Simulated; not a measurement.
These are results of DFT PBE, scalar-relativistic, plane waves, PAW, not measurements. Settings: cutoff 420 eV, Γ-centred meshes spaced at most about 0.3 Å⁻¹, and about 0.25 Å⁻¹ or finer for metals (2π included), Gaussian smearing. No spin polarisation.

All energies are static (0 K, no zero-point motion).

Compare these two cells of GaTe3S, each relaxed at this level.

A. Space group Pmmm (No. 47), orthorhombic, a = 3.748 Å, b = 4.587 Å, c = 7.714 Å. Ga is surrounded by 2 S at 2.29 Å and 4 Te at 2.93 Å; Te on a site of symmetry mmm has 8 Te at 3.37 Å, 2 Te at 3.75 Å and 2 S at 3.86 Å; Te on a site of symmetry mm2 has 2 Ga at 2.93 Å, 5 Te at 3.21–3.37 Å, 4 S at 3.72 Å and 2 Te at 3.75 Å; S is surrounded by 2 Ga at 2.29 Å, 10 Te at 3.72–3.86 Å and 2 S at 3.75 Å.

B. Space group P4mm (No. 99), tetragonal, a = 4.975 Å, c = 7.474 Å. Around Ga lie 4 Te at 3.01 Å and 4 S at 3.52 Å; around Te on a site of symmetry 2mm lie 2 S at 2.92 Å, 2 Ga at 3.01 Å, 2 Te at 3.13 Å and 4 Te at 3.52 Å; Te on a site of symmetry 4mm is surrounded by 4 Te at 3.13 Å, 1 S at 3.42 Å and 1 S at 4.05 Å; S is surrounded by 4 Te at 2.92 Å, 1 Te at 3.42 Å, 4 Ga at 3.52 Å and 1 Te at 4.05 Å.

Question: Which form is favoured at zero pressure, and by what margin per atom?

Answer: A is lower, by 72 meV/atom. A has space group Pmmm (No. 47), 26.5 Å³/atom and no gap on its mesh; B has space group P4mm (No. 99), 37.0 Å³/atom and no gap. Counting Ga or Te atoms around S (for each partner element, those within 1.25 times its shortest distance or 1.15 times the sum of covalent radii, where it is the nearest in units of that sum or under 1.3; a plus sign parts groups by distance over the sum of covalent radii; the shortest distance is added where it exceeds 1.18 times the sum of covalent radii), A has S 2 and B has S 4+1 from 2.9 Å. Even the lower one lies +0.22 eV/atom against the reference forms of the elements (uncorrected), so neither is stable at this level. Both come from invented guesses. The lowest form computed isn't among them: it has space group P4mm (No. 99), 34.2 Å³/atom and lies 79 meV/atom below the best shown.

No dispersion correction is applied, so the spacing and binding between layers, chains or molecules are poorly described (P4mm), and this can change margins and order among such cells. Spin–orbit coupling, which can matter for Te, is left out. In Pmmm, P4mm an odd number of electrons in the primitive cell allows no gap without spin; a larger cell or a magnetic state could open one. Cells relaxed within their symmetry can be saddle points. Some candidate types were left out of the draw beforehand, so a known form may be missing.
